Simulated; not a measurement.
What a trial cell of CrBi3 relaxes into

These are results of DFT PBE, scalar-relativistic, plane waves, PAW, not measurements. Cutoff 420 eV, Γ-centred k mesh, Gaussian smearing, collinear spin, first started from parallel moments.

The start puts CrBi3 on the ReO3 structure type (Pm-3m, No. 221), with Cr in place of Re, Bi in place of O, at a guessed volume.

```
CELL_PARAMETERS angstrom
5.08375 0.00000 0.00000
0.00000 5.08375 0.00000
0.00000 0.00000 5.08375
ATOMIC_POSITIONS crystal
Cr 0.00000 0.00000 0.00000
Bi 0.50000 0.00000 0.00000
Bi 0.00000 0.50000 0.00000
Bi 0.00000 0.00000 0.50000
```

Steps on the 4×4×4 mesh (4 atoms). 4 of 4 steps are shown, and the free energy counts from the last. Trial steps that were taken back and renewals of the plane-wave basis can be among the rows.

```json
{"step": "1", "ΔF (meV/atom)": "68.2", "V (Å³/atom)": "32.85", "P (GPa)": "6.05"}
{"step": "2", "ΔF (meV/atom)": "3.1", "V (Å³/atom)": "37.90", "P (GPa)": "-0.77"}
{"step": "3", "ΔF (meV/atom)": "1.0", "V (Å³/atom)": "37.26", "P (GPa)": "-0.20"}
{"step": "4", "ΔF (meV/atom)": "0.0", "V (Å³/atom)": "37.26", "P (GPa)": "-0.18"}
```

A final relaxation ran on a 10×10×10 mesh. The relaxed crystal, Pm-3m (No. 221):

```cif
data_structure
_symmetry_space_group_name_H-M 'Pm-3m'
_symmetry_Int_Tables_number 221
_cell_length_a 5.3102
_cell_length_b 5.3102
_cell_length_c 5.3102
_cell_angle_alpha 90.000
_cell_angle_beta 90.000
_cell_angle_gamma 90.000
_cell_volume 149.74
loop_
_atom_site_label
_atom_site_type_symbol
_atom_site_symmetry_multiplicity
_atom_site_Wyckoff_symbol
_atom_site_fract_x
_atom_site_fract_y
_atom_site_fract_z
_atom_site_occupancy
Cr1 Cr 1 a 0.00000 0.00000 0.00000 1
Bi1 Bi 3 d 0.50000 0.00000 0.00000 1
```

```yaml
Volume_per_atom: 37.43 Å³
Density: 7.53 g/cm³
Energy_over_the_elements: 0.60 eV/atom
Gap_on_the_10×10×10_mesh: 0 eV (a metal)
Net_moment_per_atom: 0.65 μB
Largest_site_moment: 2.45 μB
```

Formation energies are uncorrected and refer to the elements' standard structures at the same level.

The final run used a 10×10×10 mesh on its 4-atom cell and 0.10 eV smearing. The k mesh leaves about 4 meV/atom of noise in metals. Spin–orbit coupling is left out.

A structure relaxed within its symmetry needn't be a true minimum.

Cost: 3 runs of about 3.2 core-minutes in all, on Arm Neoverse V2 (shared hosts).